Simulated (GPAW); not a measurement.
Crystal: CrF2.

```
CELL_PARAMETERS angstrom
3.03648 0.00000 0.00000
-1.51824 2.62967 0.00000
0.00000 0.00000 4.89848
ATOMIC_POSITIONS crystal
Cr 0.00000 0.00000 0.00000
F 0.33333 0.66667 0.25200
F 0.66667 0.33333 0.74800
```

Measurements of this composition are mostly on another form, of space group No. 14.

Base run:

```yaml
Program: GPAW 26.7.0
Functional: revPBE
Potentials_or_basis: the program's PAW data sets (release 1.2.1) made for this functional
Cutoff: 800 eV
Basis: pw
k_mesh: 7 × 7 × 5
Occupations: fermi-dirac, width 0.05 eV
Spin: collinear spin, ferromagnetic start
Starting_moments: "[3.0, 0.0, 0.0] μB"
```

Its results: pressure 3.4 GPa; net moment 4.00 μB per cell; site moments Cr +3.50; F +0.04 μB; largest force 0.883 eV/Å.

The run is repeated on the same cell with these changes: functional from revPBE to LDA. What comes out?

Pressure -9.8 GPa; net moment 4.00 μB per cell; site moments Cr +3.46; F +0.05 μB; largest force 1.568 eV/Å.

LDA binds more tightly than revPBE, so the same cell stands under less pressure.

Caveats: a cell with one magnetic atom can't hold antiferromagnetic order, which such compounds often take; forces of over 1 eV/Å show positions far from the minimum, so gaps and moduli don't describe the material at rest (some runs).

Wall time of the runs with 3 atoms in the input: LDA band structure, 53 s; revPBE band structure, 56 s. They ran on one thread of Intel Xeon 6975P-C (Granite Rapids). The times give a sense of scale, and aren't a controlled comparison. The hosts were shared with other jobs, which can slow a run.
